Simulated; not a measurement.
Level of theory: DFT PBE, scalar-relativistic, plane waves, PAW. Cutoff 420 eV, Γ-centred meshes of about 0.25 Å⁻¹ or finer for metals and 0.3 Å⁻¹ for insulators (2π included), Gaussian smearing. No spin polarisation.

Temperature and zero-point effects are left out.

Two forms of Ge₃As₂ were relaxed alike.

A. Space group Cmce (No. 64), orthorhombic, a = 6.819 Å, b = 10.384 Å, c = 5.764 Å. Ge on a site of symmetry 2/m has 2 As at 2.73 Å and 4 Ge at 2.76 Å; around Ge on a site of symmetry 2 lie 4 As at 2.64–2.76 Å and 2 Ge at 2.76 Å; As is surrounded by 5 Ge at 2.64–2.76 Å.

B. Space group Pm (No. 6), monoclinic, a = 5.131 Å, b = 3.768 Å, c = 6.068 Å, β = 104.7°. Ge on its first site has 1 As at 2.56 Å and 4 Ge at 2.57–2.68 Å; Ge on its second site has 3 Ge at 2.64–2.68 Å, 3 As at 2.98–3.00 Å, 1 Ge at 3.33 Å and 1 As at 3.52 Å; around Ge on its third site lie 1 As at 2.51 Å and 3 Ge at 2.57–2.64 Å; around As on its first site lie 2 As at 2.55 Å, 1 Ge at 2.56 Å and 2 Ge at 3.00 Å; As on its second site has 1 Ge at 2.51 Å, 2 As at 2.55 Å and 1 Ge at 2.98 Å.

Task: Which would you expect to be lower, and how large is the difference?

Result: B is lower, by 64 meV/atom. A has space group Cmce (No. 64), 20.4 Å³/atom and no gap on its mesh; B has space group Pm (No. 6), 22.7 Å³/atom and no gap. Counting As atoms around Ge (those within 1.25 times the shortest such distance or 1.15 times the sum of covalent radii; a plus sign parts nearer from farther groups; the shortest distance is added where it is long for a bond; a slash parts the counts of unlike sites), A has Ge 2/4 and B has Ge 1/3+1 from 3.0 Å. B holds Ge–Ge nets (shortest 2.57 Å) and As–As chains (shortest 2.55 Å); in A the shortest Ge–Ge distance is 2.76 Å, near bonding range too and the shortest As–As distance is 3.42 Å. The lower one is the more open, so pressure narrows the difference. Even the lower one lies +0.15 eV/atom against the reference forms of the elements (uncorrected), so neither is stable at this level. Both come from trial cells of a structure search, whose lowest cell (Imm2, 23.0 Å³/atom) lies 28 meV/atom below the lower of the two.

Cells relaxed within their symmetry can be saddle points. Some types were kept out of the candidates beforehand, so the set may lack a known form.

Cost: 3 of the runs behind this (PBE cell relaxation; inputs of 5 to 10 atoms) took 6.2 to 8.4 min of wall time each, on one thread of AMD EPYC 7R43 (Zen 3). Launch command: `dft run input.yaml --threads 1 --pin off --max-ram 2560MiB --backend cpu --events-out ev --progress --plain --runs-dir out`. The hosts were shared, and the program was a development build.
